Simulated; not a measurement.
**Stability checks on a candidate for HfS₂**

The cell was found from a structure generator's guess, not taken from experiment.

The calculation used DFT PBE+D3(BJ), scalar-relativistic, plane waves, PAW. Cutoff 420 eV, Γ-centred 12×12×1 mesh (6-atom cell), Gaussian smearing of 0.02 eV, no spin polarisation.

The sheet is periodic along a and b; c holds vacuum.

```cif
data_structure
_symmetry_space_group_name_H-M 'P 1'
_symmetry_Int_Tables_number 1
_cell_length_a 3.6131
_cell_length_b 3.6131
_cell_length_c 42.2973
_cell_angle_alpha 90.000
_cell_angle_beta 90.000
_cell_angle_gamma 120.000
_cell_volume 478.19
loop_
_atom_site_label
_atom_site_type_symbol
_atom_site_fract_x
_atom_site_fract_y
_atom_site_fract_z
_atom_site_occupancy
Hf1 Hf 0.00000 0.00000 0.19703 1
Hf2 Hf 0.00000 0.00000 0.34674 1
S1 S 0.66667 0.33333 0.16256 1
S2 S 0.33333 0.66667 0.23139 1
S3 S 0.33333 0.66667 0.31238 1
S4 S 0.66667 0.33333 0.38121 1
```

The zero of energy is the elements' standard structures at the same level; no fitted shifts are applied.

**Question.** These tests were run: energy against the elements; phonons on a 3×3×1 q mesh. What do they show?

**Answer.**

| test | result |
| --- | --- |
| energy against the elements | −1.550 eV/atom |
| phonons on a 3×3×1 q mesh | imaginary modes down to 10i cm⁻¹ |

It fails one test: phonons on a 3×3×1 q mesh. So it isn't even a local minimum.

These runs have no spin–orbit coupling, which can matter for Hf. The run for the phonons used a 12×12×1 k mesh.

Wall-clock times, where recorded: PBE+D3(BJ) single point (6 atoms), 3.4 s; PBE+D3(BJ) cell relaxation (6 atoms), 30 s; PBE+D3(BJ) phonon run, 29 min. They ran on 4 threads of Arm Neoverse V2. Launch command: `dft run input.yaml --threads 4 --pin off --max-ram 8192MiB --backend cpu --events-out ev --progress --plain --runs-dir out`. Each time covers all that its run computed. The hosts were shared with other jobs. The program was a development build.
